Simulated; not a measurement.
BP, 4H polytype at its r2SCAN geometry, run in a plane-wave code at 3 levels of theory. Note: simulated data, non-magnetic, for a generated structure that need not be the stable one.

The r2SCAN input:
```yaml
crystal:
  lattice:
    - [3.1985198743, 0.0, 0.0]
    - [-1.5992599371, 2.7699994656, 0.0]
    - [0.0, 0.0, 10.5302123072]
  atoms:
    - { symbol: B, position: [0.0, 0.0, 0.0007812322] }
    - { symbol: B, position: [0.3333333333, 0.6666666667, 0.249333751] }
    - { symbol: B, position: [0.0, 0.0, 0.5007812322] }
    - { symbol: B, position: [0.6666666667, 0.3333333333, 0.749333751] }
    - { symbol: P, position: [0.0, 0.0, 0.1869102193] }
    - { symbol: P, position: [0.3333333333, 0.6666666667, 0.4379747975] }
    - { symbol: P, position: [0.0, 0.0, 0.6869102193] }
    - { symbol: P, position: [0.6666666667, 0.3333333333, 0.9379747975] }
kpoints:
  mp_grid: { grid: [12, 12, 4] }
  band_path:
    path:
      - [0.0, 0.0, 0.0]
      - [0.5, 0.0, 0.0]
      - [0.3333333333, 0.3333333333, 0.0]
      - [0.0, 0.0, 0.5]
      - [0.5, 0.0, 0.5]
      - [0.3333333333, 0.3333333333, 0.5]
      - [0.0, 0.5, 0.0]
    npoints: 1
hamiltonian:
  xc: r2scan
scf:
  occupations: { method: fixed }
  n_extra_bands: 6
output:
  forces: true
  stress: true
  eigenvalues: true
```

Main results, then, where recorded, the levels near the gap in eV from the Fermi energy (columns number the bands from 0), one row a point of the path (Γ, M, K, A, L, H, M):
```
Crystal: 8 atoms, lattice volume = 93.297 Å³
Symmetry: 12 space group operations
Space group: P63mc (ITA 186)
```
```
Basis set: ecut = 500 eV, 2361 PW (Γ)
k-points: 57 of 576 (time reversal used)
SCF converged after 7 iterations
Free energy (F): -3666.723562 eV
Fermi energy:    9.401598 eV
--- Forces (eV/Å), atoms counted from 1 ---
  atom   1  B       0.00000      0.00000      0.00202
  atom   2  B       0.00000      0.00000      0.00402
  atom   3  B       0.00000      0.00000      0.00202
  atom   4  B       0.00000      0.00000      0.00402
  atom   5  P       0.00000      0.00000    -0.00229
  atom   6  P       0.00000      0.00000    -0.00371
  atom   7  P       0.00000      0.00000    -0.00229
  atom   8  P       0.00000      0.00000    -0.00371
--- Stress (GPa, compression-positive) ---
        0.003229       0.000000       0.000000
        0.000000       0.003229       0.000000
        0.000000       0.000000       0.003839
  P = ⅓ Tr σ = 0.0034 GPa (0.034 kbar)
```
```tsv
band_13	band_14	band_15	band_16	band_17	band_18
-0.209	0.000	0.000	3.281	3.281	3.513
-3.329	-2.595	-2.029	1.521	2.128	2.659
-4.013	-4.013	-2.854	3.256	3.256	3.717
-0.469	-0.469	-0.469	3.789	3.789	3.789
-3.539	-2.559	-2.559	1.798	1.798	3.389
-3.951	-3.607	-3.607	2.233	2.233	5.393
-3.329	-2.595	-2.029	1.521	2.128	2.659
```

With r2SCAN the valence top lies at Γ and the conduction bottom at M, 1.52 eV higher; the smallest vertical gap, at Γ, is 3.28 eV.

Question: In the first input these blocks are replaced (the band path and keys that only write files left aside):
```yaml
kpoints:
  mp_grid: { grid: [6, 6, 2] }
hamiltonian:
  xc: hse06
```
What comes out?

Answer:
```
Basis set: ecut = 420 eV, 1847 PW (Γ)
k-points: 14 of 72
Exchange kernel: α = 0.2500, screened, ω = 0.2079 Å⁻¹, Wigner–Seitz truncation, v(0) = 1044.3123 eV·Å³, q-mesh 6×6×2
hybrid outer 1: dexx = +1.186e-2 eV, tail = 1.38e-5 eV
hybrid outer 2: dexx = +4.256e-7 eV, tail = 9.20e-9 eV, Δε = 1.22e-3 eV, ΔF = 1.88e-3 eV/Å
hybrid SCF converged: 2 outer / 10 inner (+4 warm-up)
Free energy (F): -3652.468337 eV
Fermi energy:    9.024599 eV
--- Forces (eV/Å), atoms counted from 1 ---
  atom   1  B       0.00000      0.00000    -0.02346
  atom   2  B       0.00000      0.00000    -0.00112
  atom   3  B       0.00000      0.00000    -0.02346
  atom   4  B       0.00000      0.00000    -0.00112
  atom   5  P       0.00000      0.00000      0.02118
  atom   6  P       0.00000      0.00000      0.00340
  atom   7  P       0.00000      0.00000      0.02118
  atom   8  P       0.00000      0.00000      0.00340
--- Stress (GPa, compression-positive) ---
       -1.200941       0.000000       0.000000
        0.000000      -1.200941       0.000000
        0.000000       0.000000      -1.712338
  P = ⅓ Tr σ = -1.3714 GPa (-13.714 kbar)
```
```tsv
band_13	band_14	band_15	band_16	band_17	band_18
-0.201	0.000	0.000	4.012	4.012	4.247
-3.443	-2.671	-2.099	2.063	2.697	3.229
-4.141	-4.141	-2.947	3.799	3.799	4.337
-0.469	-0.469	-0.469	4.468	4.468	4.516
-3.644	-2.644	-2.644	2.348	2.348	3.961
-4.092	-3.727	-3.727	2.775	2.775	6.055
-3.443	-2.671	-2.099	2.063	2.697	3.229
```
The HSE06 gap is indirect, 2.06 eV (Γ to M), below the direct gap of 4.01 eV at Γ. The mean pressure at these positions is -1.4 GPa, compression counted positive. (The program warns that its thresholds are loose for a hybrid's stress.)

Question: In the first input these blocks are replaced (the band path and keys that only write files left aside):
```yaml
kpoints:
  mp_grid: { grid: [6, 6, 2] }
hamiltonian:
  xc: pbe0
```
What comes out?

Answer:
```
Basis set: ecut = 420 eV, 1847 PW (Γ)
k-points: 14 of 72
Exchange kernel: α = 0.2500, full range, Wigner–Seitz truncation, v(0) = 12226.1025 eV·Å³, q-mesh 6×6×2
hybrid outer 1: dexx = +1.824e-2 eV, tail = 2.08e-5 eV
hybrid outer 2: dexx = +1.590e-6 eV, tail = 1.21e-8 eV, Δε = 1.37e-3 eV, ΔF = 2.00e-3 eV/Å
hybrid SCF converged: 2 outer / 10 inner (+4 warm-up)
Free energy (F): -3653.404549 eV
Fermi energy:    8.676592 eV
--- Forces (eV/Å), atoms counted from 1 ---
  atom   1  B       0.00000      0.00000    -0.02250
  atom   2  B       0.00000      0.00000      0.00225
  atom   3  B       0.00000      0.00000    -0.02250
  atom   4  B       0.00000      0.00000      0.00225
  atom   5  P       0.00000      0.00000      0.02060
  atom   6  P       0.00000      0.00000    -0.00034
  atom   7  P       0.00000      0.00000      0.02060
  atom   8  P       0.00000      0.00000    -0.00034
--- Stress (GPa, compression-positive) ---
       -1.304625       0.000000       0.000000
        0.000000      -1.304625       0.000000
        0.000000       0.000000      -1.815377
  P = ⅓ Tr σ = -1.4749 GPa (-14.749 kbar)
```
```tsv
band_13	band_14	band_15	band_16	band_17	band_18
-0.191	0.000	0.000	4.703	4.703	4.936
-3.475	-2.696	-2.123	2.765	3.397	3.934
-4.184	-4.184	-2.975	4.508	4.508	5.048
-0.476	-0.476	-0.476	5.174	5.174	5.219
-3.685	-2.674	-2.674	3.050	3.050	4.673
-4.136	-3.765	-3.765	3.470	3.470	6.781
-3.475	-2.696	-2.123	2.765	3.397	3.934
```
With PBE0 the valence top lies at Γ and the conduction bottom at M, 2.76 eV higher; the smallest vertical gap, at Γ, is 4.70 eV. The mean pressure at these positions is -1.5 GPa, compression counted positive. The stress of a hybrid is loosely converged here.

Small level splittings and stresses of the hybrids carry the error of their coarser meshes.

Totals of different functionals can't be compared.

The meshes of the hybrids are coarse, so their gaps aren't converged to the digits shown.

Wall-clock times with 8 atoms in the input: PBE band structure, 6.5 s on 2 threads; r2SCAN single point, 10 s on 2 threads; PBE relaxation, 18 s on 2 threads; r2SCAN relaxation, 31 s on 2 threads; PBE0 single point, 45 s on one NVIDIA H100 GPU, with 2 threads; HSE06 single point, 82 s on one NVIDIA H100 GPU, with 2 threads. They ran on 2 threads of AMD EPYC 7R13 (Zen 3), plus one NVIDIA H100 GPU for 2 of the runs. Each time covers all that its run computed. The hosts were shared, and the program was a development build.
